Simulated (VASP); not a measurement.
# CdO: relaxation of cell and atoms with PBE

CdO:

```xyz
2
Lattice="2.6732 0.0000 0.0000 0.0000 2.6732 0.0000 0.0000 0.0000 2.6732" Properties=species:S:1:pos:R:3 pbc="T T T"
Cd    0.0000    0.0000    0.0000
O     1.3366    1.3366    1.3366
```

The cell was built by a generator and needn't be a form met in nature.

```json
{
 "Program": "VASP 6.6.1",
 "Task": "relaxation of cell and atoms",
 "Functional": "PBE",
 "Potentials or basis": "VASP PAW PBE potentials, release 64 (Cd, O)",
 "Cutoff": "520 eV",
 "k mesh": "14 × 14 × 14",
 "Occupations": "gaussian, width 1 eV",
 "Spin": "no spin polarisation",
 "Target pressure": "75 GPa",
 "Further INCAR settings": "ALGO = Fast; EDIFF = 1e-07; IBRION = 2; EDIFFG = -0.002; NSW = 80; ISIF = 3"
}
```

| Property | Result |
| --- | --- |
| Relaxed volume | 9.56 Å³/atom |
| Relaxed cell | a = 2.674 Å, b = 2.674 Å, c = 2.674 Å, α = 90.00°, β = 90.00°, γ = 90.00° |
| Space group after relaxing (to 0.05 Å) | Pm-3m (No. 221) |
| Energy change on relaxing (the enthalpy is what falls) | -3.1 meV/atom |
| Ionic steps | 3 |
| Pressure after relaxing | 75.0 GPa |
| Band gap on the k mesh | none (metal or under the smearing width) |

The path:
| step | energy change (eV) | largest force (eV/Å) | pressure (GPa) | volume (Å³) |
| --- | --- | --- | --- | --- |
| 1 | 0.0000 | 0.0000 | 75.32 | 19.10 |
| 2 | -0.0249 | 0.0000 | 74.07 | 19.16 |
| 3 | -0.0062 | 0.0000 | 74.99 | 19.12 |

Final structure:
```cif
data_structure
_symmetry_space_group_name_H-M 'P 1'
_symmetry_Int_Tables_number 1
_cell_length_a 2.6738
_cell_length_b 2.6738
_cell_length_c 2.6738
_cell_angle_alpha 90.000
_cell_angle_beta 90.000
_cell_angle_gamma 90.000
_cell_volume 19.12
loop_
_atom_site_label
_atom_site_type_symbol
_atom_site_fract_x
_atom_site_fract_y
_atom_site_fract_z
_atom_site_occupancy
Cd1 Cd 0.00000 0.00000 0.00000 1
O1 O 0.50000 0.50000 0.50000 1
```

Levels at points of the mesh, in eV from the Fermi level:
| k point | band 5 | band 6 | band 7 | band 8 | band 9 | band 10 | band 11 | band 12 | band 13 |
| --- | --- | --- | --- | --- | --- | --- | --- | --- | --- |
| (0.00, 0.00, 0.00) | -7.77 | -7.77 | -2.92 | -2.92 | -2.92 | -1.50 | 14.79 | 14.79 | 18.50 |
| (0.50, 0.00, 0.00) | -9.14 | -7.67 | -5.71 | -1.08 | -1.08 | 4.47 | 6.60 | 13.94 | 15.91 |
| (0.50, 0.50, 0.00) | -8.18 | -7.08 | -6.62 | -6.62 | -1.94 | 3.59 | 9.78 | 9.78 | 15.86 |
| (0.50, 0.50, 0.50) | -7.02 | -7.02 | -1.81 | -1.81 | -1.81 | 5.06 | 5.06 | 5.06 | 12.22 |

Wall time 18 s on 1 thread of Intel(R) Xeon(R) 6975P-C (Granite Rapids), on a shared host, peak memory 0.15 GiB.

Caveat: the cell is relaxed towards a set pressure, so the enthalpy falls and the energy may rise.
